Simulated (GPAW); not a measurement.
# RhO2 (Fm-3m) in GPAW: further runs

The runs below take RhO2 through relaxation of cell and atoms, with LDA, PBE, PBEsol, RPBE.

Program: GPAW 26.7.0. These are calculated values, not measurements. Logs are shortened: lines on timing, memory, paths and dates and some standing lists are left out, and cuts for length are marked. The log counts tension as positive stress, the text compression.

## Step 1: Starting point

It takes space group Fm-3m (No. 225, cubic). The conventional cell has a = 4.794 Å, b = 4.794 Å, c = 4.794 Å, α = 90.00°, β = 90.00°, γ = 90.00°. Around Rh (site symmetry m-3m) lie 8 O at 2.08 Å. O (site symmetry -43m) is surrounded by 4 Rh at 2.08 Å.

The cell comes from a database or a generator and needn't be the stable form of this composition.

## Step 2: Relaxation of cell and atoms, LDA

Contents of run.py:

```python
from ase.filters import FrechetCellFilter
from ase.io import read, write
from ase.optimize import BFGS
from gpaw import GPAW, PW

atoms = read('RhO2.xyz')

calc = GPAW(mode=PW(800),
            xc='LDA',
            kpts={'size': (10, 10, 10), 'gamma': True},
            occupations={'name': 'fermi-dirac', 'width': 0.05},
            nbands=26,
            convergence={'density': 1e-05, 'forces': 0.0001},
            maxiter=150,
            txt='gpaw.txt')
atoms.calc = calc
opt = BFGS(FrechetCellFilter(atoms), trajectory='relax.traj', logfile='-')
done = opt.run(fmax=0.02, steps=60)
calc.write('gs.gpw')
write('result.traj', atoms)
print('Converged:', done)
print('Cell:', atoms.cell.cellpar().round(4))
print('Volume:', round(atoms.get_volume(), 4))
print(atoms.get_scaled_positions().round(5))
```

Contents of RhO2.xyz:

```xyz
3
Lattice="0.0000000000 2.3967611300 2.3967611300 2.3967611300 0.0000000000 2.3967611300 2.3967611300 2.3967611300 0.0000000000" Properties=species:S:1:pos:R:3 pbc="T T T"
Rh     0.0000000000      0.0000000000      0.0000000000
O      1.1983805650      1.1983805650      1.1983805650
O      3.5951416950      3.5951416950      3.5951416950
```

Potentials or basis: the program's PAW data sets (release 1.2.1) made for this functional, pw.

Run with:

```
> OMP_NUM_THREADS=1 python run.py
```

gpaw.txt:

```text
__  _  _
 | _ |_)|_||  |
 |__||  | ||/\| - 26.7.0

Input parameters:
  mode=PW(ecut=800.0),
  convergence={'density': 1e-05, 'forces': 0.0001},
  kpts=MonkhorstPack(size=(10, 10, 10), gamma=True),
  maxiter=150,
  nbands=26,
  occupations=Occupations(name='fermi-dirac', width=0.05),
  xc=XC(name='LDA')

Diagonalizing LCAO Hamiltonian
Converting LCAO to pw mode

                   O

           O

       Rh

Atoms  # Å, Bohr magnetons
|   | symbol |        x |        y |        z |    initial magnetic moments |
|---|--------|----------|----------|----------|-----------------------------|
| 0 |     Rh | 0.000000 | 0.000000 | 0.000000 | ( 0.0000,  0.0000,  0.0000) |
| 1 |      O | 1.198381 | 1.198381 | 1.198381 | ( 0.0000,  0.0000,  0.0000) |
| 2 |      O | 3.595142 | 3.595142 | 3.595142 | ( 0.0000,  0.0000,  0.0000) |

Unit cell  # Å
| periodic |        x |        y |        z |  lengths |    angles |
|----------|----------|----------|----------|----------|-----------|
|      yes | 0.000000 | 2.396761 | 2.396761 | 3.389532 | 60.000000 |
|      yes | 2.396761 | 0.000000 | 2.396761 | 3.389532 | 60.000000 |
|      yes | 2.396761 | 2.396761 | 0.000000 | 3.389532 | 60.000000 |

Number of symmetries: 48
Symmetry operations  # r_c * U_cc + t_c -> r_c
|    | kind |            matrix            |
|----|------|------------------------------|
|  0 |  σ   |  1, 0, 0,  1, 0,-1,  1,-1, 0 |
|  1 |  C2  |  1, 0, 0,  1,-1, 0,  1, 0,-1 |
|  2 |  E   |  1, 0, 0,  0, 1, 0,  0, 0, 1 |
|  3 |  σ   |  1, 0, 0,  0, 0, 1,  0, 1, 0 |
|  4 |  C4  |  1, 0,-1,  1, 0, 0,  1,-1, 0 |
|  5 |  S6  |  1, 0,-1,  1,-1, 0,  1, 0, 0 |
|  6 |  σ   |  1, 0,-1,  0, 1,-1,  0, 0,-1 |
|  7 |  C3  |  1, 0,-1,  0, 0,-1,  0, 1,-1 |
|  8 |  S6  |  1,-1, 0,  1, 0, 0,  1, 0,-1 |
|  9 |  C4  |  1,-1, 0,  1, 0,-1,  1, 0, 0 |
| 10 |  C3  |  1,-1, 0,  0,-1, 1,  0,-1, 0 |
| 11 |  σ   |  1,-1, 0,  0,-1, 0,  0,-1, 1 |
| 12 |  σ   |  0, 1, 0,  1, 0, 0,  0, 0, 1 |
| 13 |  C4  |  0, 1, 0,  0, 1,-1, -1, 1, 0 |
| 14 |  C3  |  0, 1, 0,  0, 0, 1,  1, 0, 0 |
| 15 |  S6  |  0, 1, 0, -1, 1, 0,  0, 1,-1 |
| 16 |  C2  |  0, 1,-1,  1, 0,-1,  0, 0,-1 |
| 17 |  σ   |  0, 1,-1,  0, 1, 0, -1, 1, 0 |
| 18 |  S4  |  0, 1,-1,  0, 0,-1,  1, 0,-1 |
| 19 |  C4  |  0, 1,-1, -1, 1, 0,  0, 1, 0 |
| 20 |  C3  |  0, 0, 1,  1, 0, 0,  0, 1, 0 |
| 21 |  σ   |  0, 0, 1,  0, 1, 0,  1, 0, 0 |
| 22 |  S6  |  0, 0, 1,  0,-1, 1, -1, 0, 1 |
| 23 |  C4  |  0, 0, 1, -1, 0, 1,  0,-1, 1 |
| 24 |  S4  |  0, 0,-1,  1, 0,-1,  0, 1,-1 |
| 25 |  C3  |  0, 0,-1,  0, 1,-1,  1, 0,-1 |
| 26 |  C2  |  0, 0,-1,  0,-1, 0, -1, 0, 0 |
| 27 |  S6  |  0, 0,-1, -1, 0, 0,  0,-1, 0 |
| 28 |  S4  |  0,-1, 1,  1,-1, 0,  0,-1, 0 |
| 29 |  C4  |  0,-1, 1,  0, 0, 1, -1, 0, 1 |
| 30 |  C2  |  0,-1, 1,  0,-1, 0,  1,-1, 0 |
| 31 |  σ   |  0,-1, 1, -1, 0, 1,  0, 0, 1 |
| 32 |  C3  |  0,-1, 0,  1,-1, 0,  0,-1, 1 |
| 33 |  S6  |  0,-1, 0,  0, 0,-1, -1, 0, 0 |
[... 185 lines left out ...]
|        ... |               |           |
|          5 |         0.711 |     2.000 |
|          6 |         0.711 |     2.000 |
|          7 |         0.711 |     2.000 |
|          8 |         6.535 |     2.000 |
|          9 |         6.535 |     2.000 |
|         10 |         6.744 |     2.000 |
[... 8 lines left out ...]
|         19 |        21.810 |     0.000 |
|         20 |        29.889 |     0.000 |
|        ... |               |           |
|         25 |        37.691 |     0.000 |

No gap
No difference between direct/indirect transitions

Stress tensor  # eV/Ang^3
|         x |         y |         z |
|-----------|-----------|-----------|
| -0.028013 |  0.000000 |  0.000000 |
|  0.000000 | -0.028013 |  0.000000 |
|  0.000000 |  0.000000 | -0.028013 |

Forces  # eV/Ang
|        x |        y |        z |
|----------|----------|----------|
|  0.00000 | -0.00000 | -0.00000 |  # Rh   0
|  0.00000 |  0.00000 | -0.00000 |  # O    1
| -0.00000 |  0.00000 | -0.00000 |  # O    2

Interpolating wave functions to new cell

                   O

           O

       Rh

Atoms  # Å, Bohr magnetons
|   | symbol |        x |         y |         z |    initial magnetic moments |
|---|--------|----------|-----------|-----------|-----------------------------|
| 0 |     Rh | 0.000000 | -0.000000 | -0.000000 | ( 0.0000,  0.0000,  0.0000) |
| 1 |      O | 1.199849 |  1.199849 |  1.199849 | ( 0.0000,  0.0000,  0.0000) |
| 2 |      O | 3.599546 |  3.599546 |  3.599546 | ( 0.0000,  0.0000,  0.0000) |

Unit cell  # Å
| periodic |         x |         y |         z |  lengths |    angles |
|----------|-----------|-----------|-----------|----------|-----------|
|      yes | -0.000000 |  2.399698 |  2.399698 | 3.393685 | 60.000000 |
|      yes |  2.399698 | -0.000000 |  2.399698 | 3.393685 | 60.000000 |
|      yes |  2.399698 |  2.399698 | -0.000000 | 3.393685 | 60.000000 |

Number of symmetries: 48
Symmetry operations  # r_c * U_cc + t_c -> r_c
|    | kind |            matrix            |
|----|------|------------------------------|
|  0 |  σ   |  1, 0, 0,  1, 0,-1,  1,-1, 0 |
|  1 |  C2  |  1, 0, 0,  1,-1, 0,  1, 0,-1 |
|  2 |  E   |  1, 0, 0,  0, 1, 0,  0, 0, 1 |
|  3 |  σ   |  1, 0, 0,  0, 0, 1,  0, 1, 0 |
|  4 |  C4  |  1, 0,-1,  1, 0, 0,  1,-1, 0 |
|  5 |  S6  |  1, 0,-1,  1,-1, 0,  1, 0, 0 |
|  6 |  σ   |  1, 0,-1,  0, 1,-1,  0, 0,-1 |
|  7 |  C3  |  1, 0,-1,  0, 0,-1,  0, 1,-1 |
|  8 |  S6  |  1,-1, 0,  1, 0, 0,  1, 0,-1 |
|  9 |  C4  |  1,-1, 0,  1, 0,-1,  1, 0, 0 |
| 10 |  C3  |  1,-1, 0,  0,-1, 1,  0,-1, 0 |
| 11 |  σ   |  1,-1, 0,  0,-1, 0,  0,-1, 1 |
| 12 |  σ   |  0, 1, 0,  1, 0, 0,  0, 0, 1 |
| 13 |  C4  |  0, 1, 0,  0, 1,-1, -1, 1, 0 |
| 14 |  C3  |  0, 1, 0,  0, 0, 1,  1, 0, 0 |
| 15 |  S6  |  0, 1, 0, -1, 1, 0,  0, 1,-1 |
| 16 |  C2  |  0, 1,-1,  1, 0,-1,  0, 0,-1 |
| 17 |  σ   |  0, 1,-1,  0, 1, 0, -1, 1, 0 |
| 18 |  S4  |  0, 1,-1,  0, 0,-1,  1, 0,-1 |
| 19 |  C4  |  0, 1,-1, -1, 1, 0,  0, 1, 0 |
| 20 |  C3  |  0, 0, 1,  1, 0, 0,  0, 1, 0 |
| 21 |  σ   |  0, 0, 1,  0, 1, 0,  1, 0, 0 |
| 22 |  S6  |  0, 0, 1,  0,-1, 1, -1, 0, 1 |
| 23 |  C4  |  0, 0, 1, -1, 0, 1,  0,-1, 1 |
| 24 |  S4  |  0, 0,-1,  1, 0,-1,  0, 1,-1 |
| 25 |  C3  |  0, 0,-1,  0, 1,-1,  1, 0,-1 |
| 26 |  C2  |  0, 0,-1,  0,-1, 0, -1, 0, 0 |
| 27 |  S6  |  0, 0,-1, -1, 0, 0,  0,-1, 0 |
| 28 |  S4  |  0,-1, 1,  1,-1, 0,  0,-1, 0 |
| 29 |  C4  |  0,-1, 1,  0, 0, 1, -1, 0, 1 |
| 30 |  C2  |  0,-1, 1,  0,-1, 0,  1,-1, 0 |
| 31 |  σ   |  0,-1, 1, -1, 0, 1,  0, 0, 1 |
| 32 |  C3  |  0,-1, 0,  1,-1, 0,  0,-1, 1 |
| 33 |  S6  |  0,-1, 0,  0, 0,-1, -1, 0, 0 |
[... 183 lines left out ...]
|        ... |               |           |
|          5 |         0.684 |     2.000 |
|          6 |         0.684 |     2.000 |
|          7 |         0.684 |     2.000 |
|          8 |         6.484 |     2.000 |
|          9 |         6.484 |     2.000 |
|         10 |         6.691 |     2.000 |
[... 8 lines left out ...]
|         19 |        21.732 |     0.000 |
|         20 |        29.772 |     0.000 |
|        ... |               |           |
|         25 |        37.564 |     0.000 |

No gap
No difference between direct/indirect transitions

Stress tensor  # eV/Ang^3
|         x |         y |         z |
|-----------|-----------|-----------|
| -0.020630 |  0.000000 |  0.000000 |
|  0.000000 | -0.020630 |  0.000000 |
|  0.000000 |  0.000000 | -0.020630 |

Forces  # eV/Ang
|        x |       y |        z |
|----------|---------|----------|
|  0.00000 | 0.00000 | -0.00000 |  # Rh   0
| -0.00000 | 0.00000 |  0.00000 |  # O    1
|  0.00000 | 0.00000 |  0.00000 |  # O    2

Interpolating wave functions to new cell

                   O

           O

       Rh

Atoms  # Å, Bohr magnetons
|   | symbol |        x |         y |         z |    initial magnetic moments |
|---|--------|----------|-----------|-----------|-----------------------------|
| 0 |     Rh | 0.000000 | -0.000000 | -0.000000 | ( 0.0000,  0.0000,  0.0000) |
| 1 |      O | 1.204019 |  1.204019 |  1.204019 | ( 0.0000,  0.0000,  0.0000) |
| 2 |      O | 3.612056 |  3.612056 |  3.612056 | ( 0.0000,  0.0000,  0.0000) |

Unit cell  # Å
| periodic |        x |        y |         z |  lengths |    angles |
|----------|----------|----------|-----------|----------|-----------|
|      yes | 0.000000 | 2.408037 |  2.408037 | 3.405479 | 60.000000 |
|      yes | 2.408037 | 0.000000 |  2.408037 | 3.405479 | 60.000000 |
|      yes | 2.408037 | 2.408037 | -0.000000 | 3.405479 | 60.000000 |

Number of symmetries: 48
Symmetry operations  # r_c * U_cc + t_c -> r_c
|    | kind |            matrix            |
|----|------|------------------------------|
|  0 |  σ   |  1, 0, 0,  1, 0,-1,  1,-1, 0 |
|  1 |  C2  |  1, 0, 0,  1,-1, 0,  1, 0,-1 |
|  2 |  E   |  1, 0, 0,  0, 1, 0,  0, 0, 1 |
|  3 |  σ   |  1, 0, 0,  0, 0, 1,  0, 1, 0 |
|  4 |  C4  |  1, 0,-1,  1, 0, 0,  1,-1, 0 |
|  5 |  S6  |  1, 0,-1,  1,-1, 0,  1, 0, 0 |
|  6 |  σ   |  1, 0,-1,  0, 1,-1,  0, 0,-1 |
|  7 |  C3  |  1, 0,-1,  0, 0,-1,  0, 1,-1 |
|  8 |  S6  |  1,-1, 0,  1, 0, 0,  1, 0,-1 |
|  9 |  C4  |  1,-1, 0,  1, 0,-1,  1, 0, 0 |
| 10 |  C3  |  1,-1, 0,  0,-1, 1,  0,-1, 0 |
| 11 |  σ   |  1,-1, 0,  0,-1, 0,  0,-1, 1 |
| 12 |  σ   |  0, 1, 0,  1, 0, 0,  0, 0, 1 |
| 13 |  C4  |  0, 1, 0,  0, 1,-1, -1, 1, 0 |
| 14 |  C3  |  0, 1, 0,  0, 0, 1,  1, 0, 0 |
| 15 |  S6  |  0, 1, 0, -1, 1, 0,  0, 1,-1 |
| 16 |  C2  |  0, 1,-1,  1, 0,-1,  0, 0,-1 |
| 17 |  σ   |  0, 1,-1,  0, 1, 0, -1, 1, 0 |
| 18 |  S4  |  0, 1,-1,  0, 0,-1,  1, 0,-1 |
| 19 |  C4  |  0, 1,-1, -1, 1, 0,  0, 1, 0 |
| 20 |  C3  |  0, 0, 1,  1, 0, 0,  0, 1, 0 |
| 21 |  σ   |  0, 0, 1,  0, 1, 0,  1, 0, 0 |
| 22 |  S6  |  0, 0, 1,  0,-1, 1, -1, 0, 1 |
| 23 |  C4  |  0, 0, 1, -1, 0, 1,  0,-1, 1 |
| 24 |  S4  |  0, 0,-1,  1, 0,-1,  0, 1,-1 |
| 25 |  C3  |  0, 0,-1,  0, 1,-1,  1, 0,-1 |
| 26 |  C2  |  0, 0,-1,  0,-1, 0, -1, 0, 0 |
| 27 |  S6  |  0, 0,-1, -1, 0, 0,  0,-1, 0 |
| 28 |  S4  |  0,-1, 1,  1,-1, 0,  0,-1, 0 |
| 29 |  C4  |  0,-1, 1,  0, 0, 1, -1, 0, 1 |
| 30 |  C2  |  0,-1, 1,  0,-1, 0,  1,-1, 0 |
| 31 |  σ   |  0,-1, 1, -1, 0, 1,  0, 0, 1 |
| 32 |  C3  |  0,-1, 0,  1,-1, 0,  0,-1, 1 |
| 33 |  S6  |  0,-1, 0,  0, 0,-1, -1, 0, 0 |
[... 184 lines left out ...]
|        ... |               |           |
|          5 |         0.609 |     2.000 |
|          6 |         0.609 |     2.000 |
|          7 |         0.609 |     2.000 |
|          8 |         6.339 |     2.000 |
|          9 |         6.339 |     2.000 |
|         10 |         6.540 |     2.000 |
[... 8 lines left out ...]
|         19 |        21.512 |     0.000 |
|         20 |        29.442 |     0.000 |
|        ... |               |           |
|         25 |        37.206 |     0.000 |

No gap
No difference between direct/indirect transitions

Stress tensor  # eV/Ang^3
|         x |         y |         z |
|-----------|-----------|-----------|
| -0.000338 | -0.000000 | -0.000000 |
| -0.000000 | -0.000338 | -0.000000 |
| -0.000000 | -0.000000 | -0.000338 |

Forces  # eV/Ang
|        x |        y |        z |
|----------|----------|----------|
| -0.00000 | -0.00000 |  0.00000 |  # Rh   0
|  0.00000 |  0.00000 |  0.00000 |  # O    1
| -0.00000 | -0.00000 | -0.00000 |  # O    2

# Writing to gs.gpw (mode='')
```

Wall time 89 s (1 thread of Arm Neoverse V2, shared host); peak memory 0.25 GiB.

Results:

* Free energy: -22.4556 eV
* Relaxed volume: 9.31 Å³/atom
* Relaxed cell: a = 3.405 Å, b = 3.405 Å, c = 3.405 Å, α = 60.00°, β = 60.00°, γ = 60.00°
* Space group after relaxing (to 0.05 Å): Fm-3m (No. 225)
* Energy gained by relaxing: 2.0 meV/atom
* Ionic steps: 3
* Pressure after relaxing: 0.1 GPa
* Band gap on the k mesh: none (metal or under the smearing width)

Step by step:
| step | energy change (eV) | largest force (eV/Å) | pressure (GPa) | volume (Å³) |
| --- | --- | --- | --- | --- |
| 1 | 0.0000 | 0.0000 | 4.49 | 27.54 |
| 2 | -0.0026 | 0.0000 | 3.31 | 27.64 |
| 3 | -0.0060 | 0.0000 | 0.05 | 27.93 |

Final structure:
```yaml
crystal:
  lattice:
    - [0.00000, 2.40804, 2.40804]
    - [2.40804, 0.00000, 2.40804]
    - [2.40804, 2.40804, 0.00000]
  atoms:
    - { symbol: Rh, position: [0.00000, 0.00000, 0.00000] }
    - { symbol: O, position: [0.25000, 0.25000, 0.25000] }
    - { symbol: O, position: [0.75000, 0.75000, 0.75000] }
```

Caveat: the real-space grid changes only in steps as the cell moves; an odd number of electrons without spin polarisation forces a metal; a magnetic or distorted state may lie lower.

## Step 3: Relaxation of cell and atoms, PBE

Edit run.py of step 2 so:

```diff
@@ -1,3 +1,4 @@
+from ase import Atoms
 from ase.filters import FrechetCellFilter
-from ase.io import read, write
+from ase.io import write
 from ase.optimize import BFGS
@@ -5,6 +6,13 @@
 
-atoms = read('RhO2.xyz')
+atoms = Atoms(['Rh', 'O', 'O'],
+              cell=[[0.0, 2.39676113, 2.39676113],
+                    [2.39676113, 0.0, 2.39676113],
+                    [2.39676113, 2.39676113, 0.0]],
+              scaled_positions=[[0.0, 0.0, 0.0],
+                                [0.25, 0.25, 0.25],
+                                [0.75, 0.75, 0.75]],
+              pbc=True)
 
 calc = GPAW(mode=PW(800),
-            xc='LDA',
+            xc='PBE',
             kpts={'size': (10, 10, 10), 'gamma': True},
```

Potentials or basis: GPAW PAW data sets (gpaw-data 1.2.1), pw.

Run with:

```
> OMP_NUM_THREADS=1 python run.py
```

Run time: 2.2 min. Hardware: 1 thread of Arm Neoverse V2, shared host; peak memory 0.26 GiB.

It converged, with:

| Quantity | Value |
| --- | --- |
| Free energy | -19.1078 eV |
| Relaxed volume | 9.98 Å³/atom |
| Relaxed cell | a = 3.486 Å, b = 3.486 Å, c = 3.486 Å, α = 60.00°, β = 60.00°, γ = 60.00° |
| Space group after relaxing (to 0.05 Å) | Fm-3m (No. 225) |
| Energy gained by relaxing | 60.8 meV/atom |
| Ionic steps | 4 |
| Pressure after relaxing | 0.1 GPa |
| Band gap on the k mesh | none (metal or under the smearing width) |

Step by step:
```tsv
step	energy change (eV)	largest force (eV/Å)	pressure (GPa)	volume (Å³)
1	0.0000	0.0000	25.70	27.54
2	-0.0810	0.0000	18.36	28.12
3	-0.1811	0.0000	1.67	29.76
4	-0.1823	0.0000	0.14	29.94
```

Final structure:
```cif
data_structure
_symmetry_space_group_name_H-M 'P 1'
_symmetry_Int_Tables_number 1
_cell_length_a 3.4856
_cell_length_b 3.4856
_cell_length_c 3.4856
_cell_angle_alpha 60.000
_cell_angle_beta 60.000
_cell_angle_gamma 60.000
_cell_volume 29.94
loop_
_atom_site_label
_atom_site_type_symbol
_atom_site_fract_x
_atom_site_fract_y
_atom_site_fract_z
_atom_site_occupancy
Rh1 Rh 0.00000 0.00000 0.00000 1
O1 O 0.25000 0.25000 0.25000 1
O2 O 0.75000 0.75000 0.75000 1
```

Levels at points of the mesh, in eV from the Fermi level:
| k point | band 11 | band 12 | band 13 | band 14 | band 15 | band 16 |
| --- | --- | --- | --- | --- | --- | --- |
| (0.00, 0.00, 0.00) | -2.24 | -2.24 | -2.24 | 2.31 | 2.31 | 2.31 |
| (0.50, 0.50, 0.00) | -1.94 | -1.54 | -1.46 | -0.95 | 1.29 | 1.29 |
| (0.50, 0.50, 0.50) | -3.77 | -2.23 | -2.23 | -0.94 | 1.96 | 1.96 |

Caveat: the real-space grid changes only in steps as the cell moves; an odd number of electrons without spin polarisation forces a metal; a magnetic or distorted state may lie lower.

(Continued in part 2 of 3.)
